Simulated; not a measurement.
# Structure search for SnBi4Te

All numbers below come from DFT PBE, scalar-relativistic, plane waves, PAW. All cells share a 420 eV cutoff and Γ-centred k meshes spaced at most about 0.3 Å⁻¹ (about 0.25 or finer for metals, 2π included). No spin polarisation.

Energies over the elements count from the elements' standard structures at the same level, with no fitted energy shifts. The references include grey tin.

These are static total energies at zero pressure. The comparison covers the computed candidates alone. Spin–orbit coupling, which can matter for Bi and Te, is left out. The reference form of Te is held partly by dispersion forces, which this level lacks.

Invented guesses were relaxed alike, and ends that match in structure were merged. ΔE counts from the first row. Coordination counts Bi or Sn atoms around Te (for each partner element, those within 1.25 times its shortest distance or 1.15 times the sum of covalent radii, where it is the nearest in units of that sum or under 1.3; a plus sign parts groups by distance over the sum of covalent radii; the shortest distance is added where it exceeds 1.18 times the sum of covalent radii). The ends were matched against large subsets of the Crystallography Open Database and the Materials Project, so a missing match doesn't prove that a structure is unreported.

```csv
#,reached from,type and space group,atoms,Å³/atom,coordination,ΔE (meV/atom),gap on mesh (eV),in databases
1,a cell proposed by chemical analogy,P3m1 (No. 156),6,36.0,Te 3+3,0,0.00,no match
2,a cell proposed by chemical analogy,P4/nmm (No. 129),12,34.8,Te 5,31,0.00,no match
3,a cell proposed by chemical analogy,P4/mmm (No. 123),6,34.3,Te 6,44,0.00,no match
4,a cell proposed by chemical analogy,P-3m1 (No. 164),6,34.2,Te 6,59,0.00,no match
5,random cell,R-3m (No. 166),6,32.5,Te 8,111,0.00,no match
6,HfZrB4 type (Pmmm),Pmmm (No. 47),6,31.3,Te 12 from 3.7 Å,183,0.00,no match
```

The lowest: Space group P3m1 (No. 156), trigonal, a = 4.539 Å, c = 12.112 Å. Sn is surrounded by 3 Te at 3.04 Å and 3 Bi at 3.48 Å; Bi on its first site is surrounded by 3 Bi at 3.09 Å and 3 Te at 3.64 Å; Bi on its second site is surrounded by 3 Bi at 3.09 Å and 3 Bi at 3.61 Å; around Bi on its third site lie 3 Bi at 3.09 Å and 3 Bi at 3.61 Å; around Te lie 3 Sn at 3.04 Å and 3 Bi at 3.64 Å; 1 more site not described. Its energy over the elements is −0.08 eV/atom. It lies below the elements, which doesn't yet make it stable against other compounds or structures. An observed structure of this formula, if there is one, may be missing.

Space group P3m1 (No. 156). a = 4.539 Å, b = 4.539 Å, c = 12.112 Å, α = 90.00°, β = 90.00°, γ = 120.00°
| atom | site | symmetry | x | y | z |
| --- | --- | --- | --- | --- | --- |
| Sn | 1b | 3m. | 0.3333 | 0.6667 | 0.4302 |
| Bi | 1a | 3m. | 0.0000 | 0.0000 | 0.7652 |
| Bi | 1b | 3m. | 0.3333 | 0.6667 | 0.9010 |
| Bi | 1c | 3m. | 0.6667 | 0.3333 | 0.1055 |
| Bi | 1a | 3m. | 0.0000 | 0.0000 | 0.2414 |
| Te | 1c | 3m. | 0.6667 | 0.3333 | 0.5567 |

The second: Space group P4/nmm (No. 129), tetragonal, a = 4.579 Å, c = 19.940 Å. Sn has 1 Te at 3.02 Å, 4 Te at 3.24 Å and 1 Bi at 3.38 Å; Bi on its first site is surrounded by 5 Bi at 3.11–3.29 Å and 1 Bi at 3.55 Å; around Bi on its second site lie 5 Bi at 3.13–3.29 Å and 1 Bi at 3.55 Å; around Te lie 1 Sn at 3.02 Å, 4 Sn at 3.24 Å and 1 Bi at 3.76 Å; 2 more sites not described. Counting Bi or Sn atoms around Te, the first has Te 3+3 and the second has Te 5. Cells relaxed within their symmetry can be saddle points.

```xyz
12
Lattice="4.5785 0.0000 0.0000 0.0000 4.5785 0.0000 0.0000 0.0000 19.9400" Properties=species:S:1:pos:R:3 pbc="T T T"
Sn    0.0000    2.2893   18.5135
Sn    2.2893    0.0000    1.4265
Bi    0.0000    2.2893   12.0282
Bi    0.0000    2.2893    8.4829
Bi    0.0000    2.2893    5.3547
Bi    0.0000    2.2893   15.1357
Bi    2.2893    0.0000    7.9119
Bi    2.2893    0.0000   11.4571
Bi    2.2893    0.0000    4.8043
Bi    2.2893    0.0000   14.5853
Te    0.0000    2.2893    1.5904
Te    2.2893    0.0000   18.3496
```

Some structure types and database cells were kept out of the candidates from the start, so a known form may be missing.
